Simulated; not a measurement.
## HfSi: sound and stiffness along [100], [110] and [111]

Method: DFT PBE0, scalar-relativistic, plane waves, PAW. Settings: 420 eV plane-wave cutoff, Γ-centred 10×10×10 mesh, Fermi-Dirac smearing of 0.15 eV. No spin polarisation.

The cell is fixed (symmetry leaves no force on the atoms) and stands under 0.3 GPa:
```cif
data_structure
_symmetry_space_group_name_H-M 'Fm-3m'
_symmetry_Int_Tables_number 225
_cell_length_a 5.3422
_cell_length_b 5.3422
_cell_length_c 5.3422
_cell_angle_alpha 90.000
_cell_angle_beta 90.000
_cell_angle_gamma 90.000
_cell_volume 152.46
loop_
_atom_site_label
_atom_site_type_symbol
_atom_site_symmetry_multiplicity
_atom_site_Wyckoff_symbol
_atom_site_fract_x
_atom_site_fract_y
_atom_site_fract_z
_atom_site_occupancy
Hf1 Hf 4 a 0.00000 0.00000 0.00000 1
Si1 Si 4 b 0.50000 0.00000 0.00000 1
```

The cell is the ideal cubic rocksalt prototype; whether it is the stable structure of this composition wasn't checked. In a metal, frequencies and elastic constants depend on the k mesh and the smearing, soft modes and shear constants most. Spin–orbit coupling is left out, which can shift energies with elements as heavy as these.

With ions relaxed, on the cubic axes: C11 = 273.5, C12 = 49.4, C44 = 23.3 GPa. The density is 9.000 g/cm³.

Question: Is the crystal stable against strain, and how anisotropic is it?

Answer: Born's conditions hold: C11 + 2C12 = 372.3, C11 − C12 = 224.1 and C44 = 23.3 GPa are all positive. B = (C11 + 2C12)/3 = 124.1 GPa. The two shear moduli are C44 and C′ = (C11 − C12)/2 = 112.1 GPa, so Zener's ratio is A = C44/C′ = 0.21: the shear C44 is the soft one, as in NaCl, KCl, the halide perovskites and the bcc metals V, Nb, Cr and Mo. The Cauchy pressure C12 − C44 is 26.1 GPa; it would vanish for pair forces between atoms on inversion centres at zero pressure, and a positive value is usual with metallic or many-body binding.

Question: Give the sound speeds along the three symmetry directions.

Answer: The Christoffel equation gives ρv² for each branch:
```
direction branch                    ρv²    GPa v (m/s)
    [100]              L                    C11  273.5     5513
    [100]         T (×2) C44   23.3     1608
    [110]              L   (C11 + C12 + 2C44)/2  184.7     4531
    [110]   T, u ∥ [001]                    C44   23.3     1608
    [110]  T, u ∥ [1-10]          (C11 − C12)/2  112.1     3529
    [111]              L  (C11 + 2C12 + 4C44)/3  155.2     4152
    [111]         T (×2) (C11 − C12 + C44)/3   82.5     3027
```

Question: How does Young's modulus depend on direction?

Answer: Inverting gives S11 = 3.870, S12 = -0.592, S44 = 42.955 TPa⁻¹. Along a unit vector (l, m, n), 1/E = S11 − 2(S11 − S12 − S44/2)(l²m² + m²n² + n²l²), where the last bracket is 0, 1/4 and 1/3 for [100], [110] and [111]: E = 258, 81 and 66 GPa. With A < 1 the cube edge is stiffest. For a film on (001), the biaxial modulus is C11 + C12 − 2C12²/C11 = 305 GPa and the normal strain is −2C12/C11 = -0.36 times the in-plane one.

Cost: 2 runs of about 56 core-minutes in all, on Arm Neoverse V2 (shared hosts).

The elastic response is stiff along the Hf–Si contacts and soft when the angles between them change. Strain along a cube axis directly stretches or compresses these contacts, where Hf 5d (e_g) and Si 3p orbitals can overlap head-on, so C11 reaches 273.5 GPa. A C44 shear leaves their lengths unchanged to first order and is resisted mainly by angular forces, π overlap and more distant neighbours, hence only 23.3 GPa. The same contrast makes longitudinal sound fastest along [100] and slowest along [111].

HfC has the same valence electron count and the same rocksalt arrangement, yet is much stiffer in this shear. This suggests that the larger Si atom and its more diffuse 3p orbitals weaken the directional p–d bonding. The positive Cauchy pressure fits non-pairwise forces but doesn't establish ductility. HfSi is known as an orthorhombic compound with Si–Si chains, which the rocksalt arrangement lacks, so these constants shouldn't be carried over to the known phase. Positive elastic constants also don't exclude phonon instabilities at finite wavevector.
